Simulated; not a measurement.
Level of theory: DFT PBE, scalar-relativistic, plane waves, PAW. All cells share a 420 eV cutoff and Γ-centred k meshes spaced at most about 0.3 Å⁻¹ (about 0.25 or finer for metals, 2π included). No spin polarisation.

Each guess is relaxed in cell and atoms at zero pressure, on a coarse mesh first where it starts far from rest and then on a converged one. The steps can't lower the symmetry of the start, but it can rise. Energies are static (0 K, no zero-point motion).

Two unrelaxed guesses for SrP5Pd:

A.

```
CELL_PARAMETERS angstrom
4.42662 0.00000 0.00000
0.00000 4.42662 0.00000
0.00000 0.00000 7.09288
ATOMIC_POSITIONS crystal
Sr 0.00000 0.00000 0.00000
P 0.50000 0.50000 0.00000
P 0.50000 0.00000 0.29974
P 0.00000 0.50000 0.29974
P 0.50000 0.00000 0.70026
P 0.00000 0.50000 0.70026
Pd 0.00000 0.00000 0.50000
```

B.

```
CELL_PARAMETERS angstrom
4.13772 0.00000 0.00000
-2.06886 3.58337 0.00000
0.00000 0.00000 10.07021
ATOMIC_POSITIONS crystal
Sr 0.00000 0.00000 0.00000
P 0.00000 0.00000 0.28926
P 0.00000 0.00000 0.71074
P 0.50000 0.00000 0.50000
P 0.00000 0.50000 0.50000
P 0.50000 0.50000 0.50000
Pd 0.00000 0.00000 0.50000
```

Question: Do they relax into the same structure? If not, which is lower?

Answer: No. A ends lower, by 0.82 eV/atom. A: P4/mmm at 19.9 Å³/atom → P4/mmm at 20.3 Å³/atom; B: P6/mmm at 21.3 Å³/atom → P6/mmm at 33.4 Å³/atom. Counting P atoms around Pd and Sr (those within 1.25 times the shortest such distance or 1.15 times the sum of covalent radii, 1.27 where that leaves under three; a plus sign parts nearer from farther groups), the end of A has Sr 12, Pd 8 and the end of B has Sr 2, Pd 2+6. The end of A holds P–P pairs (shortest 2.10 Å); in the end of B the shortest P–P distance is 2.58 Å, near bonding range too. End of A. Conventional cell: a = 4.739 Å, c = 6.325 Å. Around Sr lie 2 Pd at 3.16 Å and 12 P at 3.17–3.35 Å; P on a site of symmetry 4/mmm has 8 P at 3.17 Å and 4 Sr at 3.35 Å; Pd is surrounded by 8 P at 2.59 Å and 2 Sr at 3.16 Å; 1 more site not described. End of B. Conventional cell: a = 5.158 Å, c = 10.152 Å. Sr is surrounded by 2 P at 2.78 Å; P on a site of symmetry 6mm is surrounded by 1 Pd at 2.29 Å and 1 Sr at 2.78 Å; around Pd lie 2 P at 2.29 Å and 6 P at 2.58 Å; 1 more site not described.

Ends held by symmetry can be saddle points. Even the lowest of the cells shown lies +0.03 eV/atom against the elements. Some types were kept out of the candidates beforehand, so the set may lack a known form.
